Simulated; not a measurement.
## Polymorphs and borrowed structures of MgTeBr6

MgTeBr6 was placed in 7 structures, borrowed from other compounds or built from prototypes, and relaxed with PBEsol and then r2SCAN+rVV10 in a plane-wave code, symmetry kept. Energies are static, from a final single point; gaps are the least over its mesh and special points. Computed values alone, no measurements; non-magnetic cells, some hypothetical.

```json
{"start": "MgTiF6 type (No. 148)", "ends in": "R-3", "volume (Å³/atom)": "29.04", "energy, r2SCAN+rVV10 (meV/atom)": "9", "gap, r2SCAN+rVV10 (eV)": "2.41", "shaken (PBEsol)": "returns (8 atoms)"}
{"start": "MgZrF6 type (No. 225)", "ends in": "Fm-3m", "volume (Å³/atom)": "38.44", "energy, r2SCAN+rVV10 (meV/atom)": "204", "gap, r2SCAN+rVV10 (eV)": "1.07", "shaken (PBEsol)": "falls 147 meV"}
{"start": "KCrF6 type (No. 148)", "ends in": "R-3", "volume (Å³/atom)": "33.09", "energy, r2SCAN+rVV10 (meV/atom)": "0", "gap, r2SCAN+rVV10 (eV)": "2.73", "shaken (PBEsol)": "returns (8 atoms)"}
{"start": "LiVF6 type (No. 225)", "ends in": "Fm-3m", "volume (Å³/atom)": "38.45", "energy, r2SCAN+rVV10 (meV/atom)": "204", "gap, r2SCAN+rVV10 (eV)": "1.07", "shaken (PBEsol)": "falls 147 meV"}
{"start": "TiAlNi6 type (No. 123)", "ends in": "P4/mmm", "volume (Å³/atom)": "27.49", "energy, r2SCAN+rVV10 (meV/atom)": "690", "gap, r2SCAN+rVV10 (eV)": "metal", "shaken (PBEsol)": "falls 451 meV"}
{"start": "ZrCrF6 type (No. 139)", "ends in": "Fm-3m", "volume (Å³/atom)": "38.44", "energy, r2SCAN+rVV10 (meV/atom)": "204", "gap, r2SCAN+rVV10 (eV)": "1.07", "shaken (PBEsol)": "falls 147 meV"}
{"start": "LaAlH6 type (No. 166)", "ends in": "R-3m", "volume (Å³/atom)": "41.68", "energy, r2SCAN+rVV10 (meV/atom)": "37", "gap, r2SCAN+rVV10 (eV)": "2.41", "shaken (PBEsol)": "returns (8 atoms)"}
```
Energies count from the lowest cell; the last column tells what a randomly displaced small cell does when relaxed without symmetry, which tests only the distortions that fit it.

Of the symmetric cells the lowest is the one started from KCrF6 type (No. 148), which ends in R-3 (No. 148), 9 meV an atom below the next (MgTiF6 type (No. 148)). Other structures, not tried here, could lie lower.

The start from ZrCrF6 type (No. 139), MgZrF6 type (No. 225) relaxes into the same structure as LiVF6 type (No. 225). The cells shaken are PBEsol's, whose volumes can differ from those tabled by ten per cent. The falls are PBEsol's, in meV an atom on the shaken cell's own mesh; a cell that falls isn't a minimum, and its place in the table may change once it distorts.

The cells in order of energy (the first three):
- KCrF6 type (No. 148): R-3, 33.09 Å³ an atom. Mg is surrounded by 6 Br at 2.69 Å; Te is surrounded by 6 Br at 2.72 Å; Br is surrounded by 1 Mg at 2.69 Å and 1 Te at 2.72 Å.
- MgTiF6 type (No. 148): R-3, 29.04 Å³ an atom. Mg is surrounded by 6 Br at 2.68 Å; Te is surrounded by 6 Br at 2.73 Å; Br is surrounded by 1 Mg at 2.68 Å and 1 Te at 2.73 Å.
- LaAlH6 type (No. 166): R-3m, 41.68 Å³ an atom. Mg is surrounded by 6 Br at 2.69 Å; Te is surrounded by 6 Br at 2.72 Å; Br is surrounded by 1 Mg at 2.69 Å and 1 Te at 2.72 Å.

The lowest symmetric cell:
```xyz
8
Lattice="5.8130 3.3562 2.2616 -5.8130 3.3562 2.2616 0.0000 -6.7123 2.2616" Properties=species:S:1:pos:R:3 pbc="T T T"
Mg    0.0000    0.0000    0.0000
Te    0.0000    0.0000    3.3924
Br    1.0574    1.8236    1.6678
Br    1.0506   -1.8276    1.6678
Br    2.1080   -0.0040    5.1170
Br   -1.0506    1.8276    5.1170
Br   -1.0574   -1.8236    5.1170
Br   -2.1080    0.0040    1.6678
```

No spin-orbit coupling is included; it can move band edges with weight on the heavy atoms by tenths of an eV.

For some runs the program warns that the potential is rough where the density is thin, which bears on the empty states there.

Wall-clock times with 8 atoms in the input: r2SCAN+rVV10 single point (7 runs), 12 to 31 s each; r2SCAN+rVV10 relaxation (7 runs), 25 to 83 s each; PBEsol relaxation (14 runs), 7.5 s to 5.5 min each. They ran on 4 threads of Arm Neoverse V1 or Arm Neoverse V2. Launch command: `dft run input.yaml --threads 4 --pin off --max-ram 4608MiB --backend cpu --events-out ev --progress --plain --runs-dir out`. The times give a sense of scale, and aren't a controlled comparison. The hosts were shared, and the program was a development build.
